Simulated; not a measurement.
# HfC (Imm2): reference runs

Aim: a first look at HfC with PBE, on the cell as given.

All numbers are computed with an electronic-structure code; they aren't measurements. Logs are shortened: lines on timing, memory, paths and dates and some standing lists are left out, and cuts for length are marked.

## Step 1: The cell of the first run

The structure is orthorhombic, space group Imm2 (No. 44). Conventional cell: a = 2.793 Å, b = 4.994 Å, c = 3.695 Å, α = 90.00°, β = 90.00°, γ = 90.00°. Hf (site symmetry mm2) is surrounded by 2 C at 1.80 Å. Around C (site symmetry mm2) lie 2 Hf at 1.80 Å.

The cell was built by a generator and needn't be a form met in nature.

## Step 2: Single point, PBE

The input, input.yaml:

```yaml
crystal:
  lattice:
    - [-1.39667323, 2.49718051, 1.84733673]
    - [1.39667323, -2.49718051, 1.84733673]
    - [1.39667323, 2.49718051, -1.84733673]
  atoms:
    - { symbol: Hf, position: [0.98471183, 0.98471183, 0.0] }
    - { symbol: C, position: [0.67945483, 0.17945483, 0.5] }
hamiltonian:
  xc: pbe
  pseudopotentials: { kind: paw }
kpoints:
  mp_grid: { grid: [12, 12, 12] }
scf:
  occupations: { method: fermi_dirac, width: 0.05 }
output:
  forces: true
  stress: true
  eigenvalues: true
```

Potentials or basis: built-in PAW.

Command:

```
$ dft run input.yaml --threads 2 --pin off --max-ram 5632MiB --backend cpu --events-out ev --progress --plain --runs-dir out
```

What it wrote:

```text
Warning: RAYON_NUM_THREADS=2 ignored (pool sized by the plan → 2); use --threads N
Engine: dft, aarch64-unknown-linux-gnu
Pseudopotentials: kind: paw
Pseudopotential: Hf, paw, valence charge 26, recommended cutoff 420 eV (normal), Hf.paw
Pseudopotential: C, paw, valence charge 4, recommended cutoff 420 eV (normal), C.paw
Functional definition: PBE
  parameter kappa = 0.804
  parameter beta = 0.06672455060314922
  exchange = pbe_x(kappa = kappa, mu = beta*pi^2/3)
  correlation = pbe_c(beta = beta)
Crystal: 2 atoms, lattice volume = 25.772 Å³
Basis set: ecut = 420 eV, 515 PW (Γ), exchange–correlation on 48×48×48 points (8 copies of the dense FFT grid, shifted against one another)
Bands: 19, of which v1, the nominal top of the filled ones, is band 15 counted from 1 (14 counted from 0)
Symmetry: 4 space group operations
Space group: Imm2 (ITA 44), of the structure as read, at distance tolerance 3.0e-5 Å
k-points: 280 of 1728 (time reversal used)
Non-local potential: Hf, projectors of the file, l = 0: 3, l = 1: 2, l = 2: 2, l = 3: 3
Non-local potential: C, projectors of the file, l = 0: 2, l = 1: 2, l = 2: 1
PAW form: soft (Blöchl's): semilocal exchange-correlation on the pseudo side does not see the compensation charge
PAW one-centre angular grid: Hf, 590 points (default); XC on 64 Gauss nodes
PAW one-centre angular grid: C, 110 points (default); XC on 64 Gauss nodes
Initial density: superposition of atomic densities (neutral atoms: chi_scale 0, normalization atom), corrected by the library's trained network
Initial wavefunctions: pseudopotential atomic-orbital guess
Functional: x = pbe(κ = 0.804, μ = 0.2195149727645171), c = pbe(β = 0.06672455060314922)
SCF iter   1: F=—  HF=-15969.772556 eV  |F-HF|=—  |Δ(HF+E_count)|=         —  Δρ=1.03e-2  dr2=2.22e-2  ethr=1.77e-3  ⟨swp⟩=5.5  Hψ=22517  notcnv=0
preconditioner: auto → none  [insulator: Δε(μ)=0.450 eV  Ē_g=17.786 eV  σ=0.050 eV  W_gap=0.98  n_scr=10 (ndim 8)  ℏωp=38.7 eV  f_vac=0.000  D(μ)=0.00/eV (n_scr^D=0)  ε∞_Penn≈5.7]
SCF iter   2: F=—  HF=-15969.766917 eV  |F-HF|=—  |Δ(HF+E_count)|=   5.64e-3  Δρ=4.01e-3  dr2=2.56e-3  ethr=7.40e-5  ⟨swp⟩=2.0  Hψ=9791  notcnv=0
SCF iter   3: F=—  HF=-15969.766832 eV  |F-HF|=—  |Δ(HF+E_count)|=   8.48e-5  Δρ=6.59e-4  dr2=3.39e-5  ethr=8.52e-6  ⟨swp⟩=2.2  Hψ=8724  notcnv=0
SCF iter   4: F=—  HF=-15969.766878 eV  |F-HF|=—  |Δ(HF+E_count)|=   4.61e-5  Δρ=1.14e-4  dr2=2.12e-6  ethr=1.13e-7  ⟨swp⟩=2.0  Hψ=9264  notcnv=0
SCF iter   5: F=—  HF=-15969.766879 eV  |F-HF|=—  |Δ(HF+E_count)|=   4.75e-7  Δρ=3.47e-5  dr2=1.79e-7  ethr=7.05e-9  ⟨swp⟩=2.0  Hψ=9520  notcnv=0
SCF iter   6: F=-15969.766879 eV  HF=-15969.766879 eV  |F-HF|=2.01e-8  |Δ(HF+E_count)|=   3.98e-8  Δρ=9.92e-6  dr2=1.28e-8  ethr=3.33e-10  ⟨swp⟩=5.7  Hψ=25170  notcnv=0
SCF 1 converged in 6 iterations: F = -15969.766879 eV  dr2 = 1.28e-8
SCF converged after 6 iterations
Free energy (F): -15969.766879 eV
Harris-Foulkes:  -15969.766879 eV  (|F-HF|=2.01e-8)
Internal energy: -15969.766771 eV  (E = F + TS)
E sigma→0 (E₀):  -15969.766825 eV
Entropy (-TS):   -0.000108 eV (-0.054 meV/atom)
Fermi energy:    19.821489 eV
--- Per-component energies (eV) ---
  E_band       = 97.074303
  E_kinetic    = 531.906526
  E_local      = -5358.166602  (includes V_loc(G=0)·N_el)
  E_nonlocal   = -1212.166929
  E_hartree    = 2532.178522
  E_xc         = -353.910155
  E_vxc        = -333.287644  (∫ρ·V_xc dr)
  E_paw        = -7032.267353  (= ΣΔE_a)
  E_vpaw       = 1404.425737  (= ΣTr[D̂ρ^β])
  E_aug_tail   = 0.000005  (compensation charges beyond the density's cutoff)
  E_ewald      = -5077.340785
  E_smearing   = -0.000108  (= −TS)
  E_closure    = 0.000000  (closes the sum)
  Σ components = -15969.766879   (vs F -15969.766879, Δ=0.00e0)
--- Forces (eV/Å), atoms counted from 1 ---
  atom   1  Hf     0.00000000     0.00000000    11.48390312
  atom   2  C      0.00000000     0.00000000   -11.48375389
  max |Σ_I F_I| component: 1.49e-4 eV/Å
--- Stress (GPa, compression-positive) ---
      167.096112       0.000000       0.000000
        0.000000     -23.742849       0.000000
        0.000000       0.000000      56.871941
  P = ⅓ Tr σ = 66.7417 GPa (667.417 kbar)
--- Band table (eV; the first three rows and the last of 280) ---
  k-point 0: bands = ["-41.4143", "-10.3132", "-10.0885", "-9.7850", "7.4983", "8.6686", "8.7217", "8.7382", "8.7876", "8.8161", "8.8735", "8.9351", "15.4689", "16.4916", "18.3543", "21.5898", "23.4701", "24.7292", "26.0093"]
  k-point 1: bands = ["-41.4054", "-10.3134", "-10.0932", "-9.9083", "7.6818", "8.6745", "8.7204", "8.7406", "8.7871", "8.8113", "8.8587", "8.9961", "15.6217", "16.5787", "18.1473", "21.4442", "22.6375", "25.0923", "26.2525"]
  k-point 2: bands = ["-41.3812", "-10.3702", "-10.1922", "-10.0889", "8.0926", "8.6893", "8.7187", "8.7485", "8.7826", "8.8017", "8.8235", "9.2492", "15.6658", "16.8901", "18.0145", "21.1444", "21.4574", "24.4721", "26.5631"]
  k-point 279: bands = ["-41.3794", "-10.5741", "-10.5477", "-9.8797", "8.3377", "8.7208", "8.7486", "8.7527", "8.7792", "8.7826", "8.8432", "9.9300", "14.5157", "16.3285", "18.8270", "22.8323", "25.2712", "26.3518", "26.5252"]
```

Wall time 5.2 s (2 threads of Arm Neoverse V2, shared host); peak memory 0.42 GiB.

Results:

* Free energy: -15969.7669 eV
* Pressure: 66.7 GPa
* Largest force: 11.484 eV/Å
* Band gap on the k mesh: 0.38 eV, indirect (least direct gap 0.87 eV)

Forces in eV/Å, atoms in the order of the input:
```
Hf    0.000   0.000  11.484
C     0.000   0.000 -11.484
```

Levels at points of the mesh, in eV from the valence-band top:
```csv
k point,band 11,band 12,band 13,band 14,band 15,band 16,band 17,band 18,band 19
"(0.00, 0.00, 0.00)",-10.78,-10.72,-4.18,-3.16,-1.30,1.94,3.82,5.08,6.36
"(0.00, 0.00, -0.50)",-10.81,-8.20,-5.68,-2.57,-2.41,3.25,4.72,5.01,6.52
"(0.00, -0.50, 0.00)",-10.82,-9.50,-4.05,-1.66,-0.09,2.09,4.10,5.22,5.70
"(0.00, -0.50, -0.50)",-10.78,-9.23,-5.80,-3.96,-1.91,3.03,4.50,5.52,6.73
"(-0.50, -0.50, -0.50)",-10.81,-9.72,-5.14,-3.32,-0.82,3.18,5.62,6.70,6.87
```

Caveat: the pressure on the cell as given is tens of GPa; the pressure holds a Pulay correction of +0.4 GPa for the finite cutoff; spin-orbit coupling is left out, which moves the levels of the heavy elements; forces of over 1 eV/Å show positions far from the minimum, so gaps and moduli don't describe the material at rest. A k mesh can miss the band edges.
